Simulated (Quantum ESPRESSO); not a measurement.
# CdS (Hawleyite): zone-centre phonons, part 3 of 5

Which modes does CdS (Hawleyite) have at the zone centre?

Quantum ESPRESSO 7.5; DFT PBE, scalar-relativistic, plane waves, GBRV ultrasoft pseudopotentials.

So far. Step 5 (Zone-centre response): The acoustic modes at Γ come out as far as 1.3 cm⁻¹ from zero, where they should vanish, a small numerical error; the Born charges miss their sum rule by 0.017 e, which is good. Step 6 (Modes with the sum rule): The rule moves no optical mode by more than 0.1 cm⁻¹.

## Step 7: Check by a frozen phonon

The atoms are moved along one mode, by 0.015 Å at most in any Cartesian component, and the restoring forces give its frequency without the response code: a check of the response kernel of this functional.

Input file frozen.in:

```
 &control
    calculation='scf',
    prefix='x',
    outdir='./tmp',
    pseudo_dir='./pseudo',
    tprnfor=.true.,
 /
 &system
    ibrav=2,
    celldm(1)=11.1701169,
    nat=2,
    ntyp=2,
    ecutwfc=50.0,
    ecutrho=400.0,
    occupations='fixed',
    nbnd=11,
 /
 &electrons
    conv_thr=1.0d-11,
    mixing_beta=0.7,
    electron_maxstep=100,
 /
ATOMIC_SPECIES
 Cd    112.4140  Cd.upf
 S      32.0600  S.upf
ATOMIC_POSITIONS crystal
 Cd     0.000723768  -0.000723768   0.000723768
 S      0.247462346   0.252537654   0.247462346
K_POINTS automatic
 8 8 8 0 0 0
```

Launch:

```console
$ OMP_NUM_THREADS=1 mpirun -n 4 pw.x -nk 4 -in frozen.in > frozen.out
```

What it wrote:

```text
[banners, grids, parts of the stress and lines that vanish by symmetry left out]
[banner, memory and clock lines left out]
Program PWSCF v.7.5

     G-vector sticks info

     bravais-lattice index     =            2
     lattice parameter (alat)  =      11.1701  a.u.
     unit-cell volume          =     348.4281 (a.u.)^3
     number of atoms/cell      =            2
     number of atomic types    =            2
     number of electrons       =        18.00
     number of Kohn-Sham states=           11
     kinetic-energy cutoff     =      50.0000  Ry
     charge density cutoff     =     400.0000  Ry
     scf convergence threshold =      1.0E-11
     mixing beta               =       0.7000
     number of iterations used =            8  plain     mixing
     Exchange-correlation=  SLA  PW   PBX  PBC
                           (   1   4   3   4   0   0   0)

     celldm(1)=  11.170117  celldm(2)=   0.000000  celldm(3)=   0.000000
     celldm(4)=   0.000000  celldm(5)=   0.000000  celldm(6)=   0.000000

     crystal axes: (cart. coord. in units of alat)
               a(1) = (  -0.500000   0.000000   0.500000 )
               a(2) = (   0.000000   0.500000   0.500000 )
               a(3) = (  -0.500000   0.500000   0.000000 )

     reciprocal axes: (cart. coord. in units 2 pi/alat)
               b(1) = ( -1.000000 -1.000000  1.000000 )
               b(2) = (  1.000000  1.000000  1.000000 )
               b(3) = ( -1.000000  1.000000 -1.000000 )

     PseudoPot. # 1 for Cd read from file:
     ./pseudo/Cd.upf
     Pseudo is Ultrasoft + core correction, Zval = 12.0
     Using radial grid of  889 points,  6 beta functions with:
                l(1) =   0
                l(2) =   0
                l(3) =   1
                l(4) =   1
                l(5) =   2
                l(6) =   2
     Q(r) pseudized with  6 coefficients,  rinner =    1.000   1.000   1.000
                                                       1.000   1.000

     PseudoPot. # 2 for S  read from file:
     ./pseudo/S.upf
     Pseudo is Ultrasoft + core correction, Zval =  6.0
     Using radial grid of  907 points,  6 beta functions with:
                l(1) =   0
                l(2) =   0
                l(3) =   1
                l(4) =   1
                l(5) =   2
                l(6) =   2
     Q(r) pseudized with  8 coefficients,  rinner =    1.300   1.300   1.300
                                                       1.300   1.300

     atomic species   valence    mass     pseudopotential
     Cd               12.00   112.41400     Cd( 1.00)
     S                 6.00    32.06000     S ( 1.00)

      4 Sym. Ops. (no inversion) found

   Cartesian axes

     site n.     atom                  positions (alat units)
         1        Cd     tau(   1) = (  -0.0007238   0.0000000   0.0000000  )
         2        S      tau(   2) = (  -0.2474623   0.2500000   0.2500000  )

     number of k points=    95
                       cart. coord. in units 2pi/alat
        k(    1) = (   0.0000000   0.0000000   0.0000000), wk =   0.0039062
        k(    2) = (  -0.1250000   0.1250000  -0.1250000), wk =   0.0156250
        k(    3) = (  -0.2500000   0.2500000  -0.2500000), wk =   0.0156250
        [... further k-points left out ...]

     Dense  grid:    47183 G-vectors     FFT dimensions: (  54,  54,  54)

     Smooth grid:    16625 G-vectors     FFT dimensions: (  36,  36,  36)

     Initial potential from superposition of free atoms

     starting charge      17.4999, renormalised to      18.0000

     negative rho (up, down):  2.238E-02 0.000E+00
     Starting wfcs are   13 randomized atomic wfcs

     per-process dynamical memory:    67.3 Mb

     Self-consistent Calculation

     iteration #  1     ecut=    50.00 Ry     beta= 0.70
     Davidson diagonalization with overlap
     ethr =  1.00E-02,  avg # of iterations =  2.9

     Threshold (ethr) on eigenvalues was too large:
     Diagonalizing with lowered threshold

     Davidson diagonalization with overlap
     ethr =  6.00E-04,  avg # of iterations =  2.0

     negative rho (up, down):  2.158E-02 0.000E+00

     total energy              =    -138.86777609 Ry
     estimated scf accuracy    <       0.11045792 Ry

     iteration #  2     ecut=    50.00 Ry     beta= 0.70
     Davidson diagonalization with overlap
     ethr =  6.14E-04,  avg # of iterations =  2.3

     negative rho (up, down):  2.220E-02 0.000E+00

     total energy              =    -138.90486446 Ry
     estimated scf accuracy    <       0.06437417 Ry

     iteration #  3     ecut=    50.00 Ry     beta= 0.70
     Davidson diagonalization with overlap
     ethr =  3.58E-04,  avg # of iterations =  2.0

     negative rho (up, down):  2.237E-02 0.000E+00

     total energy              =    -138.91695029 Ry
     estimated scf accuracy    <       0.00061663 Ry

     iteration #  4     ecut=    50.00 Ry     beta= 0.70
     Davidson diagonalization with overlap
     ethr =  3.43E-06,  avg # of iterations =  6.3

     negative rho (up, down):  2.239E-02 0.000E+00

     total energy              =    -138.91734845 Ry
     estimated scf accuracy    <       0.00019996 Ry

     iteration #  5     ecut=    50.00 Ry     beta= 0.70
     Davidson diagonalization with overlap
     ethr =  1.11E-06,  avg # of iterations =  2.6

     negative rho (up, down):  2.240E-02 0.000E+00

     total energy              =    -138.91738262 Ry
     estimated scf accuracy    <       0.00001851 Ry

     iteration #  6     ecut=    50.00 Ry     beta= 0.70
     Davidson diagonalization with overlap
     ethr =  1.03E-07,  avg # of iterations =  3.3

     negative rho (up, down):  2.244E-02 0.000E+00

     total energy              =    -138.91739156 Ry
     estimated scf accuracy    <       0.00000058 Ry

     iteration #  7     ecut=    50.00 Ry     beta= 0.70
     Davidson diagonalization with overlap
     ethr =  3.23E-09,  avg # of iterations =  6.2

     negative rho (up, down):  2.243E-02 0.000E+00

     total energy              =    -138.91739252 Ry
     estimated scf accuracy    <       0.00000015 Ry

     iteration #  8     ecut=    50.00 Ry     beta= 0.70
     Davidson diagonalization with overlap
     ethr =  8.32E-10,  avg # of iterations =  2.3

     negative rho (up, down):  2.243E-02 0.000E+00

     total energy              =    -138.91739256 Ry
     estimated scf accuracy    <          2.5E-09 Ry

     iteration #  9     ecut=    50.00 Ry     beta= 0.70
     Davidson diagonalization with overlap
     ethr =  1.36E-11,  avg # of iterations =  8.0

     negative rho (up, down):  2.243E-02 0.000E+00

     total energy              =    -138.91739257 Ry
     estimated scf accuracy    <          1.8E-09 Ry

     iteration # 10     ecut=    50.00 Ry     beta= 0.70
     Davidson diagonalization with overlap
     ethr =  9.88E-12,  avg # of iterations =  2.0

     negative rho (up, down):  2.243E-02 0.000E+00

     total energy              =    -138.91739257 Ry
     estimated scf accuracy    <          5.2E-11 Ry

     iteration # 11     ecut=    50.00 Ry     beta= 0.70
     Davidson diagonalization with overlap
     ethr =  2.86E-13,  avg # of iterations =  5.2

     negative rho (up, down):  2.243E-02 0.000E+00

     End of self-consistent calculation

          k = 0.0000 0.0000 0.0000 (  2085 PWs)   bands (ev):

    -7.0285  -2.4638  -2.4516  -2.4397  -2.0225  -2.0224   5.1212   5.1289
     5.1349   6.1584  11.6311

          k =-0.1250 0.1250-0.1250 (  2073 PWs)   bands (ev):

    -6.9713  -2.4434  -2.4295  -2.3908  -2.0233  -2.0229   4.1303   5.0059
     5.0206   6.9931  11.3620

     [... levels at further k-points left out ...]

     highest occupied, lowest unoccupied level (ev):     5.1349    6.1584

!    total energy              =    -138.91739257 Ry
     estimated scf accuracy    <          2.3E-12 Ry

     The total energy is the sum of the following terms:
     one-electron contribution =     -40.12971785 Ry
     hartree contribution      =      33.27778779 Ry
     xc contribution           =     -47.84601064 Ry
     ewald contribution        =     -84.21945187 Ry

     convergence has been achieved in  11 iterations

     negative rho (up, down):  2.243E-02 0.000E+00

     Forces acting on atoms (cartesian axes, Ry/au):

     atom    1 type  1   force =     0.00337072    0.00000000    0.00000000
     atom    2 type  2   force =    -0.00337072    0.00000000    0.00000000

     Total force =     0.004767     Total SCF correction =     0.000001

     XML data file, charge density, pseudopotentials, collected wavefunctions
```

It took 12 s on 4 MPI ranks of Intel Xeon Platinum 8375C at 2.90GHz (Ice Lake), shared host; 47 s of CPU time.

This step gave:

* gap on the k-mesh: 1.024 eV
* frequency from the forces: 221.4 cm⁻¹
* frequency from linear response: 221.4 cm⁻¹

The forces give 221.4 cm⁻¹ against 221.4 cm⁻¹ from linear response after the sum rule.

## Step 8: Modes along a direction of q (1 0 0)

A longitudinal polar mode sets up a macroscopic field that stiffens it; the term hangs on the direction from which q goes to zero.

Input file dynmat.in:

```
 &input
    fildyn='g.dyn',
    asr='simple',
    fileig='dynmat.eig',
    q(1)=1.0,
    q(2)=0.0,
    q(3)=0.0,
 /
```

Launch:

```console
$ dynmat.x -in dynmat.in > dynmat.out
```

What it wrote:

```text
[banner, memory and clock lines left out]
Program DYNMAT v.7.5

     Reading Dynamical Matrix from file g.dyn
     ...Force constants read
     ...epsilon and Z* read

     Polarizability (A^3 units)
     multiply by 0.340455 for Clausius-Mossotti correction
        23.878812    0.000000    0.000000
         0.000000   23.878812   -0.000000
         0.000000   -0.000000   23.878812

     IR activities are in (D/A)^2/amu units

# mode   [cm-1]    [THz]      IR
    1     -0.00   -0.0000    0.0000
    2      0.00    0.0000    0.0000
    3      0.00    0.0000    0.0000
    4    221.40    6.6373    4.7065
    5    221.40    6.6373    4.7065
    6    278.49    8.3490    4.7065
```

It took 0.56 s on 1 thread.

Read from the output:

| Quantity | Value |
| --- | --- |
| highest mode moved by the LO-TO term | 278.5 cm⁻¹ |

Zone-centre frequencies as printed; negative means imaginary. Modes:

| mode | frequency (cm⁻¹) |
| --- | --- |
| 1 | 0 |
| 2 | 0 |
| 3 | 0 |
| 4 | 221.4 |
| 5 | 221.4 |
| 6 | 278.5 |

The field moves one mode, from 221 to 278 cm⁻¹; the others stay.

## Step 9: Self-consistent run for the response, volume × 0.94

Bonds stiffen under compression, so frequencies follow the volume; the atoms are not relaxed anew.

Input file scf.in:

```
 &control
    calculation='scf',
    prefix='x',
    outdir='./tmp',
    pseudo_dir='./pseudo',
    tprnfor=.true.,
    tstress=.true.,
 /
 &system
    ibrav=2,
    celldm(1)=10.94209135,
    nat=2,
    ntyp=2,
    ecutwfc=50.0,
    ecutrho=400.0,
    occupations='fixed',
    nbnd=11,
 /
 &electrons
    conv_thr=1.0d-12,
    mixing_beta=0.7,
    electron_maxstep=100,
 /
ATOMIC_SPECIES
 Cd    112.4140  Cd.upf
 S      32.0600  S.upf
ATOMIC_POSITIONS crystal
 Cd     0.000000000   0.000000000   0.000000000
 S      0.250000000   0.250000000   0.250000000
K_POINTS automatic
 8 8 8 0 0 0
```

Launch:

```console
$ OMP_NUM_THREADS=1 mpirun -n 4 pw.x -nk 4 -in scf.in > scf.out
```

What it wrote:

```text
[banners, grids, parts of the stress and lines that vanish by symmetry left out]
[banner, memory and clock lines left out]
Program PWSCF v.7.5

[...]
kinetic-energy cutoff     =      50.0000  Ry
     charge density cutoff     =     400.0000  Ry
     scf convergence threshold =      1.0E-12
[...]
Exchange-correlation=  SLA  PW   PBX  PBC
                           (   1   4   3   4   0   0   0)
[...]
24 Sym. Ops. (no inversion) found
[...]
number of k points=    29
[...]
End of self-consistent calculation
[...]
highest occupied, lowest unoccupied level (ev):     5.9183    7.0773
!    total energy              =    -138.91374091 Ry
[...]
convergence has been achieved in  13 iterations
[...]
atom    1 type  1   force =     0.00000000    0.00000000    0.00000000
     atom    2 type  2   force =     0.00000000    0.00000000    0.00000000
     Total force =     0.000000     Total SCF correction =     0.000000
[...]
total   stress  (Ry/bohr**3)                   (kbar)     P=       43.35
[...]
XML data file, charge density, pseudopotentials, collected wavefunctions
```

The job ended after 8.2 s (4 MPI ranks).

This step gave:

```
volume per atom   : 24.27 Å³
pressure          : 4.335 GPa
gap on the k-mesh : 1.159 eV
```

[end of part 3 of 5]

[Host names and launcher messages were left out of these logs when they were recorded.]

[Logs are printed without paths, hosts, clocks, repeated set-up lines and the standing remarks that a program may print on its own settings, such as how far it seeks lower states.]

[Hosts, paths, dates, database ids (printed as entryN), source tags and the programs' standing remarks are cut or masked in the printed files.]
